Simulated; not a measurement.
Computed with an electronic-structure code, DFT PBE, scalar-relativistic, plane waves, PAW. Settings: cutoff 420 eV, Γ-centred meshes spaced at most about 0.3 Å⁻¹, and about 0.25 Å⁻¹ or finer for metals (2π included), Gaussian smearing. No spin polarisation.

These are static total energies at zero pressure.

Question: Order these relaxed structures of Te2As by energy, lowest first, with the energy over the lowest of them.
A.

```xyz
3
Lattice="0.0000 3.5494 3.5494 3.5494 0.0000 3.5494 3.5494 3.5494 0.0000" Properties=species:S:1:pos:R:3 pbc="T T T"
Te    1.7747    1.7747    1.7747
Te    5.3241    5.3241    5.3241
As    0.0000    0.0000    0.0000
```

B.

```xyz
3
Lattice="3.0377 0.0000 0.0000 0.0000 3.9483 0.0000 0.0000 0.0000 8.0217" Properties=species:S:1:pos:R:3 pbc="T T T"
Te    0.0000    0.0000    1.9202
Te    0.0000    0.0000    6.1015
As    0.0000    1.9742    4.0108
```

C.

```xyz
3
Lattice="5.4137 0.0000 0.0000 -2.7069 4.6884 0.0000 0.0000 0.0000 3.0867" Properties=species:S:1:pos:R:3 pbc="T T T"
Te    0.0000    3.1256    1.5433
Te    2.7069    1.5628    1.5433
As    0.0000    0.0000    0.0000
```

Answer: B (0 meV/atom), A (270 meV/atom), C (450 meV/atom). Forms: B Pmmm; A anti-fluorite type, Fm-3m; C P6/mmm. Counting all near atoms (for each partner element, those within 1.25 times its shortest distance or 1.15 times the sum of covalent radii, where it is the nearest in units of that sum or under 1.3; a plus sign parts groups by distance over the sum of covalent radii; the shortest distance is added where it exceeds 1.18 times the sum of covalent radii): B has Te 4, As 4+2; A has Te 10 from 3.1 Å, As 8 from 3.1 Å; C has Te 5, As 2 from 3.1 Å. All come from invented guesses. The lowest form computed isn't among them: it has space group C2/m (No. 12), 30.4 Å³/atom and lies 27 meV/atom below the best shown. Even the lowest of the cells shown lies +0.07 eV/atom against the elements.

Weakly bound directions are ill-defined at this level, which has no dispersion term (Pmmm), and this can change margins and order among such cells. Spin–orbit coupling, which can matter for Te, is left out. In Pmmm, Fm-3m, P6/mmm an odd number of electrons in the primitive cell allows no gap without spin; a larger cell or a magnetic state could open one. Cells relaxed within their symmetry can be saddle points. Some types were kept out of the candidates beforehand, so the set may lack a known form.
